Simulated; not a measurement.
# YCu in the CsCl-type structure

The computed numbers are results of r²SCAN, scalar-relativistic (no spin polarisation) in a plane-wave PAW code at 500 eV, Γ-centred 10×10×10 mesh, 0.05 eV Gaussian smearing; PAW files: the program's generated set soft_2.

Space group Pm-3m (No. 221). a = 3.466 Å, b = 3.466 Å, c = 3.466 Å, α = 90.00°, β = 90.00°, γ = 90.00°
```
atom  site  symmetry       x       y       z
   Y    1a      m-3m  0.0000  0.0000  0.0000
  Cu    1b      m-3m  0.5000  0.5000  0.5000
```

The cell came from substitution into a structure type; no database entry of this phase was matched, which doesn't show that none exists.

Task: Which orbitals carry the states at the Fermi level, and how many states are there?

Result: Within 0.1 eV of it: Y 4d 79 %, Cu 3d 10 % (shares among the projected shells; no valence p shell of Y is among them; no valence p shell of Cu is among them). The density of states at the Fermi level is about 1.1 states/eV per cell, averaged over 0.3 eV.

Density of states (tetrahedra, averaged over 0.3 eV; states/eV per cell of 2 atoms; energy in eV from the Fermi level):

```tsv
E (eV)	DOS
-7.00	0.0
-6.70	0.1
-6.40	0.1
-6.10	0.2
-5.80	0.2
-5.50	0.3
-5.20	0.3
-4.90	0.4
-4.60	0.6
-4.30	1.5
-4.00	1.7
-3.70	2.2
-3.40	8.8
-3.10	16.6
-2.80	4.2
-2.50	1.7
-2.20	1.2
-1.90	0.3
-1.60	0.5
-1.30	0.8
-1.00	1.3
-0.70	1.5
-0.40	1.5
-0.10	1.1
0.20	1.1
0.50	1.8
0.80	3.1
1.10	0.4
1.40	0.5
1.70	2.0
2.00	1.9
2.30	1.4
2.60	2.0
2.90	1.8
3.20	1.5
3.50	1.5
3.80	2.6
4.10	1.8
4.40	1.4
4.70	0.9
5.00	0.5
5.30	0.5
5.60	0.6
5.90	1.0
```

Run time: the r2SCAN single point behind this (2 atoms in its input) needed 16 s of wall time on 2 threads of Arm Neoverse V1, with a peak memory of 0.44 GiB. The command was `dft run input.yaml --threads 2 --pin off --max-ram 2662MiB --backend cpu --events-out ev --progress --plain --runs-dir out`. The host was shared, and the program was a development build.
